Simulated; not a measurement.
The guess for AlB2Sb3 was proposed by analogy with related compounds (I-4m2, No. 119). Its size is a guess.

```cif
data_structure
_symmetry_space_group_name_H-M 'P 1'
_symmetry_Int_Tables_number 1
_cell_length_a 8.4829
_cell_length_b 8.4829
_cell_length_c 8.4829
_cell_angle_alpha 154.156
_cell_angle_beta 154.156
_cell_angle_gamma 36.873
_cell_volume 115.84
loop_
_atom_site_label
_atom_site_type_symbol
_atom_site_fract_x
_atom_site_fract_y
_atom_site_fract_z
_atom_site_occupancy
Al1 Al 0.00000 0.00000 0.00000 1
B1 B 0.66667 0.66667 0.00000 1
B2 B 0.33333 0.33333 0.00000 1
Sb1 Sb 0.08333 0.58333 0.50000 1
Sb2 Sb 0.41667 0.91667 0.50000 1
Sb3 Sb 0.75000 0.25000 0.50000 1
```

Level of theory: DFT PBE, scalar-relativistic, plane waves, PAW. Cutoff 420 eV, Gaussian smearing, Γ-centred meshes. Cell and atoms relax first on a coarse mesh, the cell is then made exact in the group found at 0.06 to 0.08 Å, and last on a converged mesh; the steps can't lower the symmetry of their start. No spin polarisation.

A guess keeps its type if space group and coordination stay and the shape of the cell changes little (axis ratios within about 15 %, angles within 6°); the volume may change.

Question: Does it keep its structure type, or change into something else?

Answer: It keeps its type. The symmetry stays I-4m2 (No. 119). The volume per atom grows by 13.6 %, from 19.3 to 21.9 Å³. The shortest distance goes from 2.32 Å (Al–Sb and B–Sb) to 2.34 Å (B–Sb). The ratio c/a of the conventional cell changes by a factor of 1.03. Counting neighbours within 15 % of an atom's shortest distance, the start has Al 4, B 4, Sb 4 and the end Al 4, B 4, Sb 4.

Formation energies are uncorrected and refer to the elements' standard structures at the same level.

Question: At what energy does it end?

Answer: +0.333 eV/atom. It can't be a ground state, since the elements alone are lower.

The last run used a 12×12×12 mesh for its 6-atom cell and Gaussian smearing of 0.01 eV. Spin–orbit coupling, which can matter for Sb, is left out. Symmetry constrained the relaxation, so the result can be a saddle point. Another cell of the same search, in Cmc2_1, lies 51 meV/atom lower, so this cell isn't the stable form at this level.

Run times: 3 of the runs behind this (PBE cell relaxation; inputs of 6 to 12 atoms) took 56 s to 5.6 min of wall time each, on one thread of Intel Xeon at 2.7 GHz. Launch command: `dft run input.yaml --threads 1 --pin off --max-ram 2560MiB --backend cpu --events-out ev --progress --plain --runs-dir out`. The hosts were shared, and the program was a development build.
